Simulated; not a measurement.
Level of theory: DFT PBE, scalar-relativistic, plane waves, PAW. All cells share a 420 eV cutoff and Γ-centred k meshes spaced about 0.3 Å⁻¹ or finer (0.25 for metals, 2π included). Collinear spin where magnetic atoms keep a moment.

These are static total energies at zero pressure.

Two relaxed structures of TiGa₆:

A. (no moments)

Space group Fm-3m (No. 225). a = 7.928 Å, b = 7.928 Å, c = 7.928 Å, α = 90.00°, β = 90.00°, γ = 90.00°
| atom | site | symmetry | x | y | z |
| --- | --- | --- | --- | --- | --- |
| Ti | 4a | m-3m | 0.0000 | 0.0000 | 0.0000 |
| Ga | 24d | m.mm | 0.2500 | 0.7500 | 0.0000 |

B. (no moments)

Space group P6/m (No. 175). a = 7.112 Å, b = 7.112 Å, c = 2.788 Å, α = 90.00°, β = 90.00°, γ = 120.00°
| atom | site | symmetry | x | y | z |
| --- | --- | --- | --- | --- | --- |
| Ti | 1b | 6/m.. | 0.0000 | 0.0000 | 0.5000 |
| Ga | 6j | m.. | 0.4143 | 0.1357 | 0.0000 |

Task: Which form is favoured at zero pressure, and by what margin per atom?

Result: A is lower, by 55 meV/atom. A has space group Fm-3m (No. 225), 17.8 Å³/atom and no gap on its mesh; B has space group P6/m (No. 175), 17.4 Å³/atom and no gap. Counting all near atoms (those within 1.25 times the shortest distance at each site), A has Ti 12, Ga 10 and B has Ti 14, Ga 9. In A, Ti has 12 Ga at 2.80 Å; around Ga lie 2 Ti at 2.80 Å and 8 Ga at 2.80 Å. In B, Ti is surrounded by 2 Ti at 2.79 Å and 12 Ga at 2.95 Å; Ga has 7 Ga at 2.60–2.83 Å and 2 Ti at 2.95 Å. Both come from trial cells of a structure search, whose lowest cell (P4/mmm, 17.7 Å³/atom) lies 30 meV/atom below the lower of the two.

Trial moments fell under 0.15 μB along the way in Fm-3m and P6/m; another start might hold them. Cells relaxed within their symmetry can be saddle points. Some structure types and database cells were kept out of the candidates from the start, so a known form may be missing.

Wall times with 7 atoms in the input, where recorded: PBE single point (2 runs), 14 to 21 s each; PBE cell relaxation (3 runs), 47 s to 7.9 min each. They ran on one thread of Intel Xeon at 2.7 GHz. Launch command: `dft run input.yaml --threads 1 --pin off --max-ram 2560MiB --backend cpu --events-out ev --progress --plain --runs-dir out`. Each time covers all that its run computed. The hosts were shared, so the times are rough. The program was a development build.
